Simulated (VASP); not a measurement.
Set up this calculation in VASP 6.6.1, as the native input.

* Task: single point
* Functional: PBE
* Potentials or basis: VASP PAW PBE potentials, release 64 (Ga_d, Ni)
* Cutoff: 520 eV
* k mesh: 1 × 1 × 1, shifted
* Occupations: fermi-dirac, width 0.05 eV
* Spin: no spin polarisation
* Dipole correction: no
* Further INCAR settings: LREAL = Auto; ALGO = Fast; EDIFF = 1e-07; NBANDS = 156; ISYM = 0

The structure of GaNi lies in POSCAR:

```
GaNi
1.0
    6.9154800000      0.0717050000      0.0489680000
    0.0717050000      6.8739750000     -0.0793040000
    0.0489680000     -0.0793040000      6.7764480000
Ga Ni
12 12
Direct
    0.7063983254      0.9509584801      0.6192009292
    0.0503083579      0.0210643045      0.8884402247
    0.3292980099      0.2903667889      0.5812867129
    0.5282865370      0.5974663117      0.6421274587
    0.1897633469      0.9456892207      0.4623983843
    0.5108405095      0.7090347061      0.0367656404
    0.8694284456      0.8593074000      0.2596458118
    0.8751791394      0.6530994952      0.8392555555
    0.7202192967      0.3375612199      0.0802571283
    0.3505757721      0.0735394146      0.1247368792
    0.9089078452      0.2787169781      0.4847772715
    0.1028744190      0.3868859304      0.1719563180
    0.0420525639      0.3512145711      0.7922621837
    0.3752359702      0.9931481571      0.7671226971
    0.3745697183      0.3776817672      0.9422670616
    0.1071189208      0.5860580011      0.4718174395
    0.7118904779      0.9868526285      0.9658832338
    0.2200843171      0.7027581236      0.7946625491
    0.6155683154      0.1738687648      0.3660832842
    0.4204470065      0.4562028507      0.2887009923
    0.5166212408      0.7970347755      0.3695834657
    0.7787281463      0.5456799911      0.3441858989
    0.6600449378      0.2664269021      0.7461463053
    0.1860336822      0.7387248307      0.1544381565
```

The cell was built by a generator and needn't be a form met in nature.

These files were run (other wordings do the same):

INCAR

```
  ALGO = Fast
  EDIFF = 1E-7
  ENCUT = 520
  GGA = PE
  ISIF = 2
  ISMEAR = -1
  ISYM = 0
  LASPH = T
  LCHARG = F
  LREAL = Auto
  LWAVE = F
  NBANDS = 156
  NELM = 100
  PREC = Accurate
  SIGMA = 0.05
```

KPOINTS

```
Automatic mesh
0
Gamma
  1 1 1
  0.25 0.25 0.25
```

Potentials or basis: VASP PAW PBE potentials, release 64 (Ga_d, Ni).

Run with:

```bash
$ cat potpaw_PBE.64/Ga_d/POTCAR potpaw_PBE.64/Ni/POTCAR > POTCAR
$ mpirun -np 1 vasp_std > vasp.out
```

It gave:

* Pressure: 3.2 GPa
* Largest force: 1.380 eV/Å
* Band gap on the k mesh: 0.18 eV, direct

Wall time 3.1 min on 1 thread of Intel(R) Xeon(R) Platinum 8488C (Sapphire Rapids), with other jobs on the host, peak memory 0.37 GiB.
